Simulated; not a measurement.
Input

```yaml
crystal:
  lattice:
    - [4.634339998, 0.0, 0.0]
    - [-2.317169999, 4.0134561681, 0.0]
    - [0.0, 0.0, 2.87413567]
  atoms:
    - { symbol: Al, position: [1.0, 1.0, 0.0] }
    - { symbol: Al, position: [0.3333333333, 0.6666666667, 0.5] }
    - { symbol: Al, position: [0.6666666667, 0.3333333333, 0.5] }
hamiltonian:
  xc: r2scan
  pseudopotentials:
    kind: paw
    paw:
      Al: "pseudopotentials/Al.paw"
basis:
  ecutwfc: 500
  fft_grid_basis: typed
kpoints:
  mp_grid: { grid: [9, 9, 13], shift: [0, 0, 0] }
magnetization:
  spin_polarized: false
scf:
  occupations: { method: fermi_dirac, width: 0.1 }
  lower_state_search: "off"
output:
  stress: true
```

and its output:

```
Engine: dft, x86_64-unknown-linux-gnu
Pseudopotentials: kind: paw
Pseudopotential: Al, paw, valence charge 3, recommended cutoff 500 eV (meta_gga) 
Functional definition: r2SCAN
  parameter k0 = 0.174
  parameter k1 = 0.065
  parameter a1 = 4.9479
  exchange = r2scan_x(k0 = k0, k1 = k1, a1 = a1)
  correlation = r2scan_c
Crystal: 3 atoms, lattice volume = 53.458 Å³
Basis set: ecut = 500 eV, 1349 PW (Γ), exchange–correlation on 144×144×96 points (64 copies of the dense FFT grid, shifted against one another)
Bands: 9, of which v1, the nominal top of the filled ones, is band 5 counted from 1 (4 counted from 0)
Symmetry: 24 space group operations
Space group: P6/mmm (ITA 191), of the structure as read, at distance tolerance 3.8e-5 Å
k-points: 84 of 1053
Non-local potential: Al, projectors of the file, l = 0: 2, l = 1: 2, l = 2: 1
PAW form: soft (Blöchl's): semilocal exchange-correlation on the pseudo side does not see the compensation charge
PAW frozen core: Al, regenerated for the run's functional (the file was generated under x = pbe(κ = 0.804, μ = 0.2195149727645171), c = pbe(β = 0.06672455060314922))
PAW one-centre angular grid: Al, 302 points (default); XC on 160 Gauss nodes
Initial density: superposition of atomic densities (neutral atoms: chi_scale 0, normalization atom), corrected by the library's trained network
Initial wavefunctions: pseudopotential atomic-orbital guess
Functional: x = r2scan, c = r2scan; τ floored in thin density (d = 2e-4 eV/Å³)
SCF iter   1: F=-1620.740984 eV  HF=-1620.722573 eV  |F-HF|=1.84e-2  |Δ(HF+E_count)|=         —  Δρ=4.22e-3  dr2=1.16e-2  dr2_τ=9.04e-3  ethr=1.77e-3  ⟨swp⟩=5.6  Hψ=6053  notcnv=0
SCF iter   2: F=-1620.742359 eV  HF=-1620.743780 eV  |F-HF|=1.42e-3  |Δ(HF+E_count)|=   2.12e-2  Δρ=3.46e-3  dr2=7.83e-3  dr2_τ=1.49e-5  ethr=1.29e-4  ⟨swp⟩=2.5  Hψ=1957  notcnv=0  defer=1
SCF iter   3: F=-1620.742458 eV  HF=-1620.742457 eV  |F-HF|=1.59e-6  |Δ(HF+E_count)|=   1.32e-3  Δρ=3.45e-4  dr2=7.07e-5  dr2_τ=2.47e-6  ethr=8.70e-5  ⟨swp⟩=1.0  Hψ=750  notcnv=0  defer=1
SCF iter   4: F=-1620.742469 eV  HF=-1620.742476 eV  |F-HF|=7.12e-6  |Δ(HF+E_count)|=   1.97e-5  Δρ=1.48e-4  dr2=1.65e-5  dr2_τ=2.34e-7  ethr=7.86e-7  ⟨swp⟩=2.5  Hψ=1131  notcnv=0  defer=1
SCF iter   5: F=-1620.742473 eV  HF=-1620.742473 eV  |F-HF|=7.16e-7  |Δ(HF+E_count)|=   3.12e-6  Δρ=4.69e-5  dr2=1.65e-6  dr2_τ=2.64e-8  ethr=1.83e-7  ⟨swp⟩=2.3  Hψ=1110  notcnv=0  defer=1
SCF iter   6: F=-1620.742473 eV  HF=-1620.742473 eV  |F-HF|=4.24e-8  |Δ(HF+E_count)|=   3.29e-7  Δρ=8.07e-6  dr2=1.47e-8  dr2_τ=5.89e-10  ethr=1.11e-9  ⟨swp⟩=2.7  Hψ=2762  notcnv=0
SCF 1 converged in 6 iterations: F = -1620.742473 eV  dr2 = 1.47e-8
SCF converged after 6 iterations
Free energy (F): -1620.742473 eV
Harris-Foulkes:  -1620.742473 eV  (|F-HF|=4.24e-8)
Internal energy: -1620.697211 eV  (E = F + TS)
E sigma→0 (E₀):  -1620.719842 eV
Entropy (-TS):   -0.045262 eV (-15.087 meV/atom)
Fermi energy:    7.179947 eV
--- Per-component energies (eV) ---
  E_band       = 24.294215
  E_kinetic    = 65.590366
  E_local      = 26.561708  (includes V_loc(G=0)·N_el)
  E_nonlocal   = 28.893544
  E_hartree    = 0.347590
  E_xc         = -108.422588
  E_vxc        = -91.306226  (∫ρ·V_xc dr)
  E_paw        = -1418.921415  (= ΣΔE_a)
  E_vpaw       = -9.865717  (= ΣTr[D̂ρ^β])
  E_aug_tail   = -0.000002  (compensation charges beyond the density's cutoff)
  E_vtau       = 3.725272  (kinetic-family band-sum trace: ∫τ·v_τ [+ j·A + Jᵃ·Aᵃ] dr)
  E_ewald      = -214.566090
  E_core_change = -0.180324  (= ΣΔE_core)
  E_smearing   = -0.045262  (= −TS)
  E_closure    = 0.000000  (closes the sum)
  Σ components = -1620.742473   (vs F -1620.742473, Δ=0.00e0)
--- Stress (GPa, compression-positive) ---
       -4.547354       0.000000       0.000000
        0.000000      -4.547354       0.000000
        0.000000       0.000000      -6.822810
  P = ⅓ Tr σ = -5.3058 GPa (-53.058 kbar)
```

Command:

```sh
dft run input.yaml --threads 1 --pin off --max-ram 3584MiB --backend cpu --events-out ev --progress --plain --runs-dir out
```

On 1 thread of Intel(R) Xeon(R) Platinum 8259CL CPU @ 2.50GHz (Skylake/Cascade Lake) (shared host) this took about 7.1 s of wall time and 7 s of CPU time.
